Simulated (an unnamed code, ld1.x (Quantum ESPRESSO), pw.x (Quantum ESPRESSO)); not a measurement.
# Equation-of-state test of one RRKJ potential (calcium (Ca))

Ca, norm-conserving RRKJ (Kleinman–Bylander form), made with ld1.x (Quantum ESPRESSO) 7.5 (LDA (PW92), scalar-relativistic). Core [Ar], reference 3d0 4s1 4p1. Waves: 4p (bound): rc 4.20 bohr; 3d (bound, empty): rc 2.55 bohr; 4s (bound): rc 2.50 bohr. Local part: the s channel. Core correction: none.

Crystal test: fcc Ca in pw.x 7.5, no spin, 11³ k-points, Fermi–Dirac smearing 0.01 Ry, cutoffs 35/140 Ry. The reference is all-electron LAPW (unnamed code) with the same functional, mesh and smearing; V0 and B0 come from Birch–Murnaghan fits to the pressures at five volumes. Errors are pseudo minus all-electron; Δ is the rms difference of the E(V) curves that follow from these fits, minima aligned, over ±6 % about the mean V0. Mesh and smearing are coarse, so the numbers serve the comparison and aren't converged zero-temperature values; the lattice is a test structure that the element need not adopt.

```tsv
V (Å³/atom)	P all-electron (GPa)	P pseudo (GPa)
36.278	1.07	-2.10
37.232	0.50	-2.40
38.187	-0.01	-2.67
39.142	-0.47	-2.91
40.096	-0.89	-3.13
```

All-electron: a0 = 5.345 Å (V0 = 38.17 Å³/atom), B0 = 19.5 GPa.

Pseudopotential: mean pressure error (GPa): -2.69. The pressure does not cross zero within the volumes sampled, so no fit is given. The largest radius (4.20 bohr) exceeds half the bond length (3.57 bohr), so the spheres overlap, which is one possible source of error among others. This is a poor potential for the solid. The logarithmic derivative shows an extra or strongly shifted pseudo pole above the reference energy (s near 1.56 Ry).

Problem. At the middle volume, how do free energy and pressure move when the wave cutoff is lowered (ecutrho kept at four times it)?

Solution.

| cutoff (Ry) | shift of F (meV/atom) | shift of P (GPa) |
| --- | --- | --- |
| 16 | +371.1 | -2.67 |
| 21 | +57.2 | -1.36 |
| 28 | +1.5 | +0.03 |

The run at the middle volume (56 k-points, 8 iterations) took about 4.5 s on one core of a shared host (Neoverse-V2, 192 threads, 742 GiB, load 70).
